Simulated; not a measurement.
Computed bands of a relaxed ZrIr3 slab cut along (1 0 0).

Miller indices refer to the conventional cell of Pm-3m (No. 221), a = 3.977 Å, b = 3.977 Å, c = 3.977 Å, α = 90.00°, β = 90.00°, γ = 90.00°.

The slab has 6 planes, was cut to end in ZrIr at the top (+c) and Ir at the bottom, and its atoms stand where a relaxation without spin-orbit coupling left them. Listed are levels within 1.2 eV of the Fermi level, the 22 nearest at most. Weights are Löwdin projections on the datasets' atomic orbitals, as shares of the full norm: they are low for levels that spill into the vacuum or into shells that a dataset lacks. Two planes next to each face count as outer, 4 of 6 in all, so a level spread evenly over the slab has a weight near 0.67.

```xyz
12
Lattice="3.9769 0.0000 0.0000 0.0000 3.9769 0.0000 0.0000 0.0000 24.9423" Properties=species:S:1:pos:R:3 pbc="T T T"
Ir    1.9885    0.0000    7.5818
Ir    0.0000    1.9885    7.5818
Zr    0.0000    0.0000    9.4747
Ir    1.9885    1.9885    9.4904
Ir    1.9885    0.0000   11.4771
Ir    0.0000    1.9885   11.4771
Zr    0.0000    0.0000   13.4484
Ir    1.9885    1.9885   13.4643
Ir    1.9885    0.0000   15.4580
Ir    0.0000    1.9885   15.4580
Zr    0.0000    0.0000   17.3880
Ir    1.9885    1.9885   17.3542
```

All numbers below come from DFT PBE, scalar-relativistic, plane waves, PAW.

Settings: cutoff 420 eV, Γ-centred mesh 9×9×1 on the computed 12-atom cell, Gaussian smearing of 0.10 eV; no spin polarisation. The cell repeats along c with a dipole correction in the vacuum.

Run with
```bash
dft run input.yaml --threads 4 --pin off --max-ram 10240MiB --backend cpu --events-out ev --progress --plain --runs-dir out
```

2.3 min on 4 threads of Arm Neoverse V1 (shared host), peak memory 2.1 GiB

Levels at X (0.500, 0.000), in eV from the Fermi level, with weights (averaged over levels within 1.5 meV, which needn't be degenerate by symmetry):
```csv
level,outer two planes of both faces
-1.122,0.84
-1.072,0.69
-1.059,0.29
-0.942,0.63
-0.915,0.89
-0.799,0.69
-0.774,0.81
-0.583,0.89
-0.539,0.77
-0.220,0.83
0.004,0.60
0.124,0.64
0.952,0.66
```

Levels at Γ (0.000, 0.000), in eV from the Fermi level, with weights (averaged over levels within 1.5 meV, which needn't be degenerate by symmetry):
| level | levels within 1.5 meV | outer two planes of both faces |
| --- | --- | --- |
| -0.878 | 2 | 0.67 |
| -0.778 | 1 | 0.90 |
| -0.746 | 1 | 0.51 |
| -0.539 | 1 | 0.72 |
| -0.332 | 2 | 0.88 |
| -0.240 | 1 | 0.64 |
| -0.109 | 1 | 0.78 |
| 0.021 | 1 | 0.51 |
| 0.316 | 1 | 0.70 |
| 0.588 | 1 | 0.92 |
| 1.004 | 1 | 0.55 |
| 1.096 | 2 | 0.57 |
| 1.114 | 1 | 0.46 |

Levels at M (0.500, 0.500), in eV from the Fermi level, with weights (averaged over levels within 1.5 meV, which needn't be degenerate by symmetry):
```tsv
level	levels within 1.5 meV	outer two planes of both faces
-1.064	2	0.82
-0.503	1	0.83
-0.353	1	0.74
-0.220	1	0.49
0.104	1	0.28
0.343	2	0.43
0.635	1	0.94
1.043	1	0.17
1.112	1	0.59
```

Bands cross the Fermi level. With 6 planes the outer ones are most of the slab, so weights don't single out surface states. The work function of the top face is 4.56 eV. Spin-orbit coupling is left out, which matters for the bands of heavy elements. The AuCu3 structure is a prototype's; whether ZrIr3 takes it wasn't checked.
